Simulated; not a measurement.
Theory: DFT PBE, scalar-relativistic, plane waves, PAW. All cells share a 420 eV cutoff and Γ-centred k meshes spaced at most about 0.3 Å⁻¹ (about 0.25 or finer for metals, 2π included). No spin polarisation in the final relaxations.

All energies are static (0 K, no zero-point motion).

Two forms of Nb2B3 were relaxed alike.

1.

```
Nb B
1.0
     2.50452   -4.41203    0.00000
     2.50452    4.41203    0.00000
     0.00000    0.00000    2.73625
Nb B
2 3
Direct
  0.00000 0.50000 0.00000
  0.50000 0.00000 0.00000
  0.18201 0.18201 0.00000
  0.81799 0.81799 0.00000
  0.50000 0.50000 0.50000
```

2.

```
Nb B
1.0
     4.51803    0.00000    0.00000
     0.00000    2.14713    2.85453
     0.00000   -2.14713    2.85453
Nb B
2 3
Direct
  0.50000 0.37900 0.37900
  0.00000 0.67682 0.67682
  0.69572 0.02246 0.02246
  0.30428 0.02246 0.02246
  0.00000 0.23292 0.23292
```

Question: Which would you expect to be lower, and how large is the difference?

Answer: Cell 2 is lower, by 1.15 eV/atom. Cell 1 has space group Cmmm (No. 65), 12.1 Å³/atom and no gap on its mesh; cell 2 has space group Amm2 (No. 38), 11.1 Å³/atom and no gap. Counting B atoms around Nb (those within 1.25 times the shortest such distance or 1.15 times the sum of covalent radii; a plus sign parts nearer from farther groups; a slash parts the counts of unlike sites), cell 1 has Nb 2 and cell 2 has Nb 8/2+7. Cell 1 holds B–B pairs (shortest 1.82 Å); cell 2 holds B–B chains (shortest 1.77 Å). The denser one is the lower, and pressure would at first widen the difference. In cell 1, Nb has 2 B at 2.23 Å, 2 Nb at 2.50 Å and 2 Nb at 2.74 Å; B on a site of symmetry 2mm has 1 B at 1.82 Å, 2 B at 2.10 Å and 2 Nb at 2.23 Å; B on a site of symmetry mmm is surrounded by 4 B at 2.10 Å. In cell 2, Nb on its first site has 2 B at 2.22 Å, 6 B at 2.41–2.46 Å and 2 Nb at 2.83 Å; Nb on its second site has 2 B at 2.17 Å, 3 B at 2.40–2.53 Å, 4 B at 2.70 Å and 2 Nb at 2.83 Å; B on a site of symmetry m is surrounded by 2 B at 1.77–1.83 Å, 1 Nb at 2.22 Å, 3 Nb at 2.40–2.46 Å and 2 Nb at 2.70 Å; 1 more site not described. Both come from invented guesses.

Cells relaxed within their symmetry can be saddle points.

Of two of the runs behind this (PBE cell relaxation; inputs of 5 atoms), the shorter needed 2.3 min of wall time and the longer 4.2 min, on one thread of AMD EPYC 7R43 (Zen 3). Launch command: `dft run input.yaml --threads 1 --pin off --max-ram 2560MiB --backend cpu --events-out ev --progress --plain --runs-dir out`. The hosts were shared with other jobs. The program was a development build.
